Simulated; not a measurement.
Level of theory: DFT PBE, scalar-relativistic, plane waves, PAW. Settings: cutoff 420 eV, Γ-centred meshes spaced at most about 0.3 Å⁻¹, and about 0.25 Å⁻¹ or finer for metals (2π included), Gaussian smearing. No spin polarisation.

All energies are static (0 K, no zero-point motion).

Compare these two cells of Ta₂W, each relaxed at this level.

A.

Space group P6/mmm (No. 191). a = 4.815 Å, b = 4.815 Å, c = 2.653 Å, α = 90.00°, β = 90.00°, γ = 120.00°
```
atom  site  symmetry       x       y       z
  Ta    2d      -6m2  0.3333  0.6667  0.5000
   W    1a     6/mmm  0.0000  0.0000  0.0000
```

B.

Space group P-3m1 (No. 164). a = 3.093 Å, b = 3.093 Å, c = 6.521 Å, α = 90.00°, β = 90.00°, γ = 120.00°
```
atom  site  symmetry       x       y       z
  Ta    2d       3m.  0.6667  0.3333  0.8225
   W    1b      -3m.  0.0000  0.0000  0.5000
```

Question: Which form is favoured at zero pressure, and by what margin per atom?

Answer: B is lower, by 9 meV/atom. A has space group P6/mmm (No. 191), 17.8 Å³/atom and no gap on its mesh; B has the cadmium iodide type, space group P-3m1 (No. 164), 18.0 Å³/atom and no gap. Counting all near atoms (those within 1.25 times the shortest distance at each site; a plus sign parts nearer from farther groups), A has Ta 5+6, W 2+12 and B has Ta 12, W 6+6. Even the lower one lies +0.30 eV/atom against the reference forms of the elements (uncorrected), so neither is stable at this level. Both come from invented guesses. Shaken at random and relaxed again, B falls into a cell with Ta and W ordered on bcc sites, space group Fmmm (No. 69), 0.34 eV/atom lower, so it is a saddle point or a shallow minimum. The lowest form computed isn't among them: it has the MoSi2 (C11b) type, space group I4/mmm (No. 139), 17.5 Å³/atom and lies 0.38 eV/atom below the best shown.

For metals, differences of a few meV/atom aren't resolved. Spin–orbit coupling, which can matter for Ta and W, is left out. Cells without such a test can be saddle points. Some candidate types were left out of the draw beforehand, so a known form may be missing.
